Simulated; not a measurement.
Single point with r2SCAN, no spin polarisation. Cutoff 500 eV, PAW datasets, 2×5×3 (shifted by 0, 0.5, 0 steps) k mesh, fermi-dirac filling (width 0.1 eV).

Computed maps in the lattice plane spanned by a (left to right, 8.30 Å, 25 points from zero) and c (bottom to top, 6.01 Å, 18 points from zero), 89° apart, at height 0.746 along b. The fields are smooth PAW ones with compensation charges, not the true ones near nuclei.

Valence density. Digits on a logarithmic scale: 0 up to 0.03 e/Å³, each further digit a factor of 1.6, 9 from 1.3 e/Å³ up:
```
3211223445565544468999975
3211233445555433469999985
3212345566554333469999975
3222356888654322457999965
3323468999864322346787654
4434579999975321234555554
5544579999975311123344555
6654569999964211122334566
5665457898753211122334565
3565445566543212223345652
3564333444433222233345653
5654322334444332233345665
6553222345555443323334556
5443223455666543322233445
3332223456555654322333333
2222233466414654333444433
2222233456434654345666543
2212233456656654457899764
```

Task: The cell is SiBi. Which atoms lie within 0.2 Å of this plane, and where (fractions of a and c)?

Result: Si at (0.44, 0.10), Si at (0.98, 0.42), Bi at (0.32, 0.63), Bi at (0.81, 0.88). The whole cell:
```
CELL_PARAMETERS angstrom
8.30256 -0.01730 0.06087
-0.00839 3.94846 0.00699
0.04394 0.01040 6.01380
ATOMIC_POSITIONS crystal
Si 0.03399 0.32940 0.58841
Si 0.44062 0.74586 0.09948
Si 0.50670 0.26954 0.85757
Si 0.97586 0.77095 0.41703
Bi 0.18626 0.25506 0.08145
Bi 0.32144 0.79377 0.63431
Bi 0.69458 0.29590 0.35733
Bi 0.81039 0.78849 0.87579
```

Origin: a known structure type with other elements, at an estimated volume, so it need not be a known compound. Caveats: the k mesh is coarse if the cell is a metal; atoms or cell far from equilibrium.

Run time: the run behind this (8 atoms in its input) took 2.7 min of wall time on one thread (processor not recorded). The program was a development build.
